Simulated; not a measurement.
Theory: DFT PBE, scalar-relativistic, plane waves, PAW. Cutoff 420 eV, Γ-centred meshes of about 0.25 Å⁻¹ or finer for metals and 0.3 Å⁻¹ for insulators (2π included), Gaussian smearing. No spin polarisation.

Relaxed structures of GaSeF, with energies over the first row. Coordination counts F or Se atoms around Ga (for each partner element, those within 1.25 times its shortest distance or 1.15 times the sum of covalent radii, where it is the nearest in units of that sum or under 1.3).

```json
{"#": "1", "form": "R3m", "sites": "Ga 3a; Se 3a; F 3a", "V (Å³/atom)": "26.3", "coordination": "Ga 4", "ΔE (meV/atom)": "0"}
{"#": "2", "form": "Imm2", "sites": "Ga 2b; Se 2a; F 2b", "V (Å³/atom)": "27.0", "coordination": "Ga 3", "ΔE (meV/atom)": "166"}
```

A further structure, relaxed alike:

```cif
data_structure
_symmetry_space_group_name_H-M 'C2/m'
_symmetry_Int_Tables_number 12
_cell_length_a 11.8200
_cell_length_b 3.9125
_cell_length_c 6.3862
_cell_angle_alpha 90.000
_cell_angle_beta 102.441
_cell_angle_gamma 90.000
_cell_volume 288.40
loop_
_atom_site_label
_atom_site_type_symbol
_atom_site_symmetry_multiplicity
_atom_site_Wyckoff_symbol
_atom_site_fract_x
_atom_site_fract_y
_atom_site_fract_z
_atom_site_occupancy
Ga1 Ga 4 i 0.86804 0.00000 0.53104 1
Se1 Se 4 i 0.83097 0.50000 0.73622 1
F1 F 4 i 0.95153 0.00000 0.31066 1
```

Q: Where does it fall in the ranking, and at what energy?

A: It is the lowest, 17 meV/atom below row 1, with space group C2/m (No. 12) and 24.0 Å³/atom. Counting F or Se atoms around Ga, this cell has Ga 5 and row 1 has Ga 4. Around Ga lie 1 F at 1.88 Å, 1 F at 2.15 Å and 3 Se at 2.45–2.59 Å; around Se lie 3 Ga at 2.45–2.59 Å; F has 1 Ga at 1.88 Å, 1 Ga at 2.15 Å and 1 F at 2.44 Å.

Weakly bound directions are ill-defined at this level, which has no dispersion term (C2/m, R3m, Imm2), and this can change margins and order among such cells. With atoms moved at random, row 1 (by 15 meV/atom) fell into a lower structure and the further cell came back. Row 2 had no clear such test and can be a saddle point. Some types were kept out of the candidates beforehand, so the set may lack a known form.

Wall-clock times, where recorded: PBE cell relaxation (3 runs, 3 to 6 atoms), 43 s to 4.1 min each on one thread; PBE phonon run, 32 min on 3 threads. They ran on Arm Neoverse V1. Launch command of the longest: `dft run input.yaml --threads 3 --pin off --max-ram 7680MiB --backend cpu --events-out ev --progress --plain --runs-dir out`. This isn't a like-for-like benchmark. The hosts were shared with other jobs. The program was a development build.
